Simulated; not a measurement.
**Harmonic thermodynamics of MgZn$_{3}$O$_{4}$**

All numbers below come from an electronic-structure code, DFT PBE, scalar-relativistic, plane waves, PAW. Cutoff 420 eV, 6×6×6 k-points (Γ-centred), fixed occupations. No spin polarisation. Phonons by linear response, acoustic sum rule imposed.

Relaxed structure:
```cif
data_structure
_symmetry_space_group_name_H-M 'P-43m'
_symmetry_Int_Tables_number 215
_cell_length_a 4.6135
_cell_length_b 4.6135
_cell_length_c 4.6135
_cell_angle_alpha 90.000
_cell_angle_beta 90.000
_cell_angle_gamma 90.000
_cell_volume 98.20
loop_
_atom_site_label
_atom_site_type_symbol
_atom_site_symmetry_multiplicity
_atom_site_Wyckoff_symbol
_atom_site_fract_x
_atom_site_fract_y
_atom_site_fract_z
_atom_site_occupancy
Mg1 Mg 1 b 0.50000 0.50000 0.50000 1
Zn1 Zn 3 d 0.50000 0.00000 0.00000 1
O1 O 4 e 0.25166 0.74834 0.25166 1
```

The structure comes from a generated guess, relaxed at this level; another structure or a mixture of phases may lie lower.

Force constants from linear response on a 2×2×2 q mesh, interpolated to a fine mesh.

Phonon density of states, in bins of 10 cm⁻¹:
| bin centre (cm⁻¹) | share of modes (%) |
| --- | --- |
| 5 | 0.0 |
| 15 | 0.0 |
| 25 | 0.1 |
| 35 | 0.1 |
| 45 | 0.2 |
| 55 | 0.4 |
| 65 | 0.6 |
| 75 | 1.0 |
| 85 | 2.2 |
| 95 | 2.7 |
| 105 | 2.8 |
| 115 | 3.8 |
| 125 | 4.8 |
| 135 | 4.6 |
| 145 | 3.0 |
| 155 | 2.7 |
| 165 | 2.6 |
| 175 | 1.7 |
| 185 | 0.9 |
| 195 | 0.8 |
| 205 | 0.9 |
| 215 | 0.8 |
| 225 | 0.6 |
| 235 | 0.3 |
| 245 | 0.1 |
| 255 | 0.0 |
| 265 | 0.8 |
| 275 | 2.0 |
| 285 | 4.3 |
| 295 | 4.5 |
| 305 | 0.9 |
| 315 | 0.0 |
| 325 | 0.0 |
| 335 | 0.0 |
| 345 | 0.0 |
| 355 | 0.0 |
| 365 | 0.0 |
| 375 | 0.0 |
| 385 | 1.4 |
| 395 | 7.1 |
| 405 | 1.9 |
| 415 | 2.9 |
| 425 | 3.2 |
| 435 | 1.3 |
| 445 | 1.6 |
| 455 | 1.0 |
| 465 | 0.9 |
| 475 | 3.8 |
| 485 | 6.3 |
| 495 | 3.3 |
| 505 | 2.9 |
| 515 | 3.3 |
| 525 | 3.9 |
| 535 | 1.4 |
| 545 | 0.5 |
| 555 | 0.8 |
| 565 | 1.0 |
| 575 | 1.5 |
| 585 | 0.1 |

Question: What is the zero-point energy per atom?

Answer: 59.5 meV.

Question: How large are the vibrational entropy and heat capacity at 300 K?

Answer: S = 2.56 k_B and C_V = 2.41 k_B per atom, 80 % of the Dulong–Petit value.

Question: Tabulate them against temperature.

Answer:
```csv
T (K),F_vib (meV/atom),S (k_B/atom),C_V (k_B/atom)
100,57.6,0.66,1.03
200,47.5,1.67,1.94
300,29.1,2.56,2.41
400,3.8,3.29,2.63
500,-27.2,3.89,2.75
600,-63.0,4.40,2.83
700,-102.8,4.84,2.87
800,-146.2,5.22,2.90
900,-192.7,5.57,2.92
1000,-242.0,5.87,2.93
```

The PBE phonon run behind this took 33 min of wall time on one thread of Intel Xeon at 2.5 GHz (Skylake/Cascade Lake), with a peak memory of 1.9 GiB. The command was `dft run input.yaml --threads 1 --pin off --max-ram 2560MiB --backend cpu --events-out ev --progress --plain --runs-dir out`. The host was shared, and the program was a development build.
